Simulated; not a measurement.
Crystal: MnCl2.

```xyz
6
Lattice="6.3274 3.1637 3.1637 3.1637 6.3274 3.1637 3.1637 3.1637 6.3274" Properties=species:S:1:pos:R:3 pbc="T T T"
Mn    0.0000    0.0000    0.0000
Mn    6.3274    6.3274    6.3274
Cl    1.5819    1.5819    1.5819
Cl    7.9093    7.9093    7.9093
Cl    4.7456    4.7456    4.7456
Cl   11.0730   11.0730   11.0730
```

The cell comes from a database or a generator and needn't be the stable form of this composition.

The cell isn't the ideal one: another cell of the same crystal, with 6 atoms.

Base run:

| Quantity | Value |
| --- | --- |
| Program | unnamed code |
| Functional | r2SCAN |
| Potentials or basis | built-in PAW |
| Cutoff | 500 eV |
| Density cutoff | 2000 eV |
| k mesh | 5 × 5 × 5 |
| Occupations | gaussian, width 0.05 eV |
| Spin | collinear spin, antiferromagnetic start |
| Starting moments | [4.0, -4.0, 0.0, 0.0, 0.0, 0.0] μB |
| Hubbard terms | Mn d U = 6 eV |

Its results: band gap on the k mesh 4.01 eV; pressure 2.8 GPa; net moment 0.00 μB per cell; site moments Mn +4.71, -4.71; Cl -0.01, +0.01 μB.

**Question.** The run is repeated on the same cell with these changes: functional from r2SCAN to PBEsol; cutoff from 500 eV to 420 eV; density cutoff from 2000 eV to 1680 eV; hubbard terms from Mn d U = 6 eV to Mn d U = 5 eV. What comes out?

**Answer.** Band gap on the k mesh 3.20 eV; pressure 0.2 GPa; net moment 0.00 μB per cell; site moments Mn +4.64, -4.64; Cl -0.01, +0.01 μB.

Several settings changed at once, so the effect can't be laid on one alone.

Caveats: the magnetic or orbital state may not be the lowest; odd divisions of the mesh miss points on the zone boundary, where band edges often lie, so the gap on the mesh can be too wide; the PAW data sets come from PBE, with cores solved anew for the run's functional, which leaves a small shift of forces and pressure.

A k mesh can miss the band edges.

Not every run made on this cell is shown here.

Wall-clock times with 6 atoms in the input: PBEsol+U single point, 9.6 s; r2SCAN+U single point, 17 s. They ran on 2 threads of Arm Neoverse V1. Launch command: `dft run input.yaml --threads 2 --pin off --max-ram 5632MiB --backend cpu --events-out ev --progress --plain --runs-dir out`. This isn't a like-for-like benchmark. The hosts were shared with other jobs. The program was a development build.
